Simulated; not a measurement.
Theory: DFT PBE, scalar-relativistic, plane waves, PAW. Settings: cutoff 420 eV, Γ-centred meshes spaced at most about 0.3 Å⁻¹, and about 0.25 Å⁻¹ or finer for metals (2π included), Gaussian smearing. Spin is collinear.

Each guess is relaxed in cell and atoms at zero pressure, on a coarse mesh first where it starts far from rest and then on a converged one. The steps can't lower the symmetry of the start, but it can rise. Energies are static (0 K, no zero-point motion).

Two unrelaxed guesses for La2NbF3:

Guess 1.

```xyz
6
Lattice="5.9714 0.0000 0.0000 -2.9857 5.1713 0.0000 0.0000 0.0000 4.3955" Properties=species:S:1:pos:R:3 pbc="T T T"
La    0.0000    3.4476    0.0000
La    2.9857    1.7238    0.0000
Nb    0.0000    0.0000    0.0000
F     2.9857    0.0000    0.0000
F    -1.4928    2.5857    0.0000
F     1.4928    2.5857    0.0000
```

Guess 2.

```xyz
6
Lattice="-2.8609 2.8609 3.7387 2.8609 -2.8609 3.7387 2.8609 2.8609 -3.7387" Properties=species:S:1:pos:R:3 pbc="T T T"
La    0.0000    2.8609    0.0000
La    2.8609    0.0000    0.0000
Nb    0.0000    0.0000    3.7387
F     0.0000    2.8609    1.8693
F     2.8609    0.0000    1.8693
F     0.0000    0.0000    0.0000
```

Question: Where do they end, and which end is lower?

Answer: Guess 2 ends lower, by 236 meV/atom. Guess 1: P6/mmm at 22.6 Å³/atom → P6/mmm at 33.0 Å³/atom; Guess 2: I4/mmm at 20.4 Å³/atom → I4/mmm at 26.1 Å³/atom. Counting F atoms around La and Nb (those within 1.25 times the shortest such distance or 1.15 times the sum of covalent radii, 1.27 where that leaves under three; a plus sign parts nearer from farther groups; the shortest distance is added where it exceeds 1.18 times the sum of covalent radii), the end of guess 1 has La 3, Nb 6 from 3.9 Å and the end of guess 2 has La 2+2, Nb 8+4 from 3.7 Å. End of guess 1. Conventional cell: a = 7.842 Å, c = 3.721 Å. Around La lie 3 F at 2.26 Å, 2 La at 3.72 Å, 6 F at 4.36 Å, 3 Nb at 4.53 Å and 3 La at 4.53 Å; around Nb lie 2 Nb at 3.72 Å, 6 F at 3.92 Å and 6 La at 4.53 Å; around F lie 2 La at 2.26 Å, 6 F at 3.72–3.92 Å and 2 Nb at 3.92 Å. End of guess 2. Conventional cell: a = 5.772 Å, c = 9.384 Å. Around La lie 2 F at 2.35 Å, 2 F at 2.89 Å and 2 Nb at 2.89 Å; around Nb lie 4 La at 2.89 Å; F on a site of symmetry -4m2 is surrounded by 2 La at 2.35 Å; 1 more site not described.

Ends held by symmetry can be saddle points. Neither end is the lowest form computed: that has space group P6/mmm (No. 191) and lies 66 meV/atom below the better end. The magnetic state reached may not be the lowest. Some structure types and database cells were kept out of the candidates from the start, so a known form may be missing.
